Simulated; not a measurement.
# Trial structures and their relaxed properties

Theory: DFT PBEsol, scalar-relativistic, plane waves, PAW. All cells share a 420 eV cutoff and Γ-centred k meshes spaced at most 0.3 Å⁻¹ (0.19 for metals, 2π included).

Each formula was placed on the sites of the named type and relaxed at zero pressure without lowering the symmetry. Magnetic atoms first started from parallel moments, and a dash marks a run without spin. The smearing is 0.1 eV for metals and 0.01 to 0.02 eV otherwise. Energies over the elements count from the elements' standard structures at the same level (Cl₂ as a molecule), with no empirical corrections.

For metals, differences of a few meV/atom aren't resolved. Spin–orbit coupling is left out.

| formula | started on type | final group | a or a / b (Å) | c (Å) | V (Å³/atom) | E over elements (eV/atom) | gap on mesh (eV) | net m (μB/atom) |
| --- | --- | --- | --- | --- | --- | --- | --- | --- |
| Sb | beta-tungsten (A15) | Pm-3n | 5.97 | 5.97 | 26.6 | 0.34 | 0.00 | - |
| Sb | alpha-mercury | Pm-3m | ? | ? | ? | 0.03 | 0.00 | - |
| Sb | diamond | Fd-3m | 6.87 | 6.87 | 40.6 | ? | 0.00 | - |
| Sb | samarium (9R) | R-3m | 3.31 | 24.81 | 26.1 | 0.23 | 0.00 | - |
| Sb | iodine | Im-3m | 3.73 | 3.73 | 25.9 | 0.17 | 0.00 | - |
| Sb | omega | P6/mmm | 5.35 | 3.18 | 26.2 | 0.20 | 0.00 | - |
| Sb | simple hexagonal | P6/mmm | 3.23 | 3.07 | 27.8 | 0.12 | 0.00 | - |
| RbTiCl3 | hexagonal perovskite (2H) | P6_3/mmc | ? | ? | ? | -1.75 | 0.00 | 0.23 |

(1) Cell and volume of Sb on the alpha-mercury type?

(2) E over elements (eV/atom) of Sb on the diamond type?

(3) Cell and volume of RbTiCl3 on the hexagonal perovskite (2H) type?

## Answers

(1) a = 3.06 Å, c = 3.06 Å, V = 28.7 Å³/atom

(2) 0.39

(3) a = 7.19 Å, c = 5.47 Å, V = 24.5 Å³/atom

Time and hardware: 12 timed runs behind this needed 0.98 s to 8.2 min of wall time each (median 32 s), on 1 to 4 threads of Arm Neoverse V2 (where recorded). Some hosts were shared with other jobs. The program was a development build.
